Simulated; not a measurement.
Input

```yaml
crystal:
  lattice:
    - [0.0, 3.2364396173, 3.2364396173]
    - [3.2364396173, 0.0, 3.2364396173]
    - [3.2364396173, 3.2364396173, 0.0]
  atoms:
    - { symbol: Cd, position: [0.125, 0.125, 0.125] }
    - { symbol: Cd, position: [0.875, 0.875, 0.875] }
hamiltonian:
  xc: lda
  pseudopotentials:
    kind: paw
    paw:
      Cd: "pseudopotentials/Cd.paw"
basis:
  ecutwfc: 420
  fft_grid_basis: typed
kpoints:
  mp_grid: { grid: [10, 10, 10], shift: [0, 0, 0] }
magnetization:
  spin_polarized: false
scf:
  occupations: { method: fermi_dirac, width: 0.1 }
  lower_state_search: "off"
output:
  stress: true
  write_density: true
  write_potential: true
  elf: true
  volumetric_format: npy
```

Terminal output

```
Warning: the record states the generating functional pbe (its physics header spells it `PBE`), which answers neither for hamiltonian.xc's functional nor for the lda family's — results may be inconsistent (PPs are generated against a specific XC)
Engine: dft, aarch64-unknown-linux-gnu
Pseudopotentials: kind: paw
Pseudopotential: Cd, paw, valence charge 20, recommended cutoff 420 eV (normal) 
Functional definition: SPW92
  exchange = slater_x
  correlation = pw_c
Crystal: 2 atoms, lattice volume = 67.800 Å³
Basis set: ecut = 420 eV, 1363 PW (Γ)
Bands: 24, of which v1, the nominal top of the filled ones, is band 20 counted from 1 (19 counted from 0)
Symmetry: 48 space group operations
Space group: Fd-3m (ITA 227), of the structure as read, at distance tolerance 4.1e-5 Å
k-points: 47 of 1000
Non-local potential: Cd, projectors of the file, l = 0: 3, l = 1: 2, l = 2: 2, l = 3: 1
PAW form: soft (Blöchl's): semilocal exchange-correlation on the pseudo side does not see the compensation charge
PAW frozen core: Cd, regenerated for the run's functional, and the local potential with it (the file was generated under x = pbe(κ = 0.804, μ = 0.2195149727645171), c = pbe(β = 0.06672455060314922))
PAW one-centre angular grid: Cd, 590 points (default); XC on 64 Gauss nodes
Initial density: superposition of atomic densities (neutral atoms: chi_scale 0, normalization atom), corrected by the library's trained network
Initial wavefunctions: pseudopotential atomic-orbital guess
Functional: x = slater, c = lda
SCF iter   1: F=—  HF=-16234.766503 eV  |F-HF|=—  |Δ(HF+E_count)|=         —  Δρ=6.96e-3  dr2=2.54e-2  ethr=1.77e-3  ⟨swp⟩=5.3  Hψ=4494  notcnv=0
SCF iter   2: F=—  HF=-16234.773551 eV  |F-HF|=—  |Δ(HF+E_count)|=   7.05e-3  Δρ=9.34e-3  dr2=4.15e-2  ethr=6.36e-5  ⟨swp⟩=2.0  Hψ=2629  notcnv=0  defer=3
SCF iter   3: F=—  HF=-16234.758132 eV  |F-HF|=—  |Δ(HF+E_count)|=   1.54e-2  Δρ=3.15e-4  dr2=3.37e-5  ethr=6.36e-5  ⟨swp⟩=2.0  Hψ=2154  notcnv=0  defer=3
SCF iter   4: F=—  HF=-16234.758107 eV  |F-HF|=—  |Δ(HF+E_count)|=   2.57e-5  Δρ=2.58e-5  dr2=3.10e-7  ethr=8.43e-8  ⟨swp⟩=2.0  Hψ=2278  notcnv=0
iter 5 did not close the SCF: its close was put off for the readings that it lacked (scf_convergence_deferred on its scf_iter line)
SCF iter   5: F=-16234.758107 eV  HF=-16234.758107 eV  |F-HF|=4.04e-10  |Δ(HF+E_count)|=   1.58e-7  Δρ=4.29e-6  dr2=1.52e-8  ethr=7.76e-10  ⟨swp⟩=2.0  Hψ=1219  notcnv=0
SCF iter   6: F=-16234.758107 eV  HF=-16234.758107 eV  |F-HF|=8.35e-10  |Δ(HF+E_count)|=   1.34e-9  Δρ=1.23e-6  dr2=1.35e-9  ethr=3.81e-11  ⟨swp⟩=4.7  Hψ=5808  notcnv=0
SCF 1 converged in 6 iterations: F = -16234.758107 eV  dr2 = 1.35e-9
SCF converged after 6 iterations
Free energy (F): -16234.758107 eV
Harris-Foulkes:  -16234.758107 eV  (|F-HF|=8.35e-10)
Internal energy: -16234.719778 eV  (E = F + TS)
E sigma→0 (E₀):  -16234.738942 eV
Entropy (-TS):   -0.038329 eV (-19.165 meV/atom)
Fermi energy:    7.483073 eV
--- Per-component energies (eV) ---
  E_band       = -1061.331848
  E_kinetic    = 1010.406955
  E_local      = -7949.180953  (includes V_loc(G=0)·N_el)
  E_nonlocal   = 78.395527
  E_hartree    = 3660.471934
  E_xc         = -350.074854
  E_vxc        = -441.505411  (∫ρ·V_xc dr)
  E_paw        = -7892.857097  (= ΣΔE_a)
  E_vpaw       = -1080.395914  (= ΣTr[D̂ρ^β])
  E_aug_tail   = 0.000019  (compensation charges beyond the density's cutoff)
  E_ewald      = -4793.414447
  E_core_change = 1.533138  (= ΣΔE_core)
  E_smearing   = -0.038329  (= −TS)
  E_closure    = 0.000000  (closes the sum)
  Σ components = -16234.758107   (vs F -16234.758107, Δ=0.00e0)
--- Stress (GPa, compression-positive) ---
       -1.684824       0.000000      -0.000000
       -0.000000      -1.684824      -0.000000
        0.000000      -0.000000      -1.684824
  P = ⅓ Tr σ = -1.6848 GPa (-16.848 kbar)
--- Band table (eV; the first three rows and the last of 47) ---
  k-point 0: bands = ["-95.1054", "-95.0947", "-56.2513", "-56.2513", "-56.2513", "-56.2082", "-56.2082", "-56.2082", "-1.6808", "-1.6808", "-1.6808", "-1.6179", "-1.6179", "-0.8472", "-0.8472", "-0.8472", "-0.6459", "-0.6459", "0.7790", "12.1432", "12.1432", "12.1432", "12.9817", "13.3281"]
  k-point 1: bands = ["-95.1052", "-95.0949", "-56.2516", "-56.2516", "-56.2509", "-56.2086", "-56.2079", "-56.2079", "-1.7126", "-1.7126", "-1.6781", "-1.5750", "-1.5750", "-0.8660", "-0.8590", "-0.8590", "-0.6380", "-0.6380", "0.9016", "10.6058", "11.7780", "11.7780", "12.9159", "13.7308"]
  k-point 2: bands = ["-95.1047", "-95.0955", "-56.2525", "-56.2525", "-56.2499", "-56.2097", "-56.2071", "-56.2071", "-1.7439", "-1.7439", "-1.6714", "-1.5178", "-1.5178", "-0.9131", "-0.8796", "-0.8796", "-0.6241", "-0.6241", "1.2639", "8.7357", "11.2266", "11.2266", "12.5834", "14.2439"]
  k-point 46: bands = ["-95.1001", "-95.1001", "-56.2576", "-56.2576", "-56.2298", "-56.2298", "-56.2019", "-56.2019", "-1.8413", "-1.8413", "-1.4505", "-1.4505", "-1.1810", "-1.1810", "-1.0533", "-1.0533", "-0.5044", "-0.5044", "4.7058", "4.7058", "7.6004", "7.6004", "13.8032", "13.8032"]
```

The run behind this (2 atoms in its input) took 2.1 s of wall time on 2 threads (processor not recorded). The program was a development build.
